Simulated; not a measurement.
Two free-standing sheets computed with an electronic-structure code: TiSi2N4 (MoSi2N4-type monolayer, relaxed with r2SCAN, a = 2.933 Å); ZnF2 (2H monolayer, relaxed with r2SCAN, a = 2.944 Å). These are one-electron levels of isolated sheets against the vacuum level; interface dipoles and quasiparticle corrections are left out. No spin polarisation and no zero-point or thermal terms; whether a cell exists isn't addressed.

| level | TiSi2N4 valence top (eV) | TiSi2N4 conduction bottom (eV) | ZnF2 valence top (eV) | ZnF2 conduction bottom (eV) |
| --- | --- | --- | --- | --- |
| r2SCAN | -6.18 | -5.25 | -10.42 | -5.86 |
| HSE06 | -6.69 | -5.07 | -11.61 | -5.50 |
| PBE0 | -7.06 | -4.73 | -12.03 | -5.16 |

**Work out the band offsets of the pair with HSE06.** Valence offset: -6.69 − (-11.61) = 4.92 eV, with TiSi2N4 on top. Conduction offset: |-5.07 − (-5.50)| = 0.43 eV, with ZnF2 lower.

**Which type of alignment is that, and where do carriers collect?** Type II: holes collect in TiSi2N4 and electrons in ZnF2, across an interlayer gap of -5.50 − (-6.69) = 1.19 eV. All levels in the table give this type.

**What is the lattice mismatch?** (2.944 − 2.933)/2.933 = +0.4 %, small enough for a commensurate stack with little strain.

**Do the edges of TiSi2N4 straddle the water redox levels at pH 0, −4.44 and −5.67 eV?** The conduction bottom, -5.07 eV, lies 0.63 eV below H⁺/H₂, and the valence top, -6.69 eV, 1.02 eV below O₂/H₂O: no.

The meshes of the hybrids are coarse, so their gaps aren't converged to the digits shown.

For some runs the program warns that the potential is rough where the density is thin, which bears on empty states near the vacuum.

Timing: 12 timed runs behind this (inputs of 3 to 7 atoms) took 6.5 s to 4.1 min of wall time each (median 59 s), on 4 threads of Arm Neoverse N1 or Intel Xeon at 2.5 GHz (Skylake/Cascade Lake). Of these: PBE band structure (2 runs), 6.5 to 12 s each; PBE relaxation (2 runs), 55 to 64 s each; r2SCAN relaxation (2 runs), 38 to 93 s each; HSE06 single point (2 runs), 3.2 to 4.1 min each. This isn't a like-for-like benchmark. The hosts were shared, so the times are rough. The program was a development build.
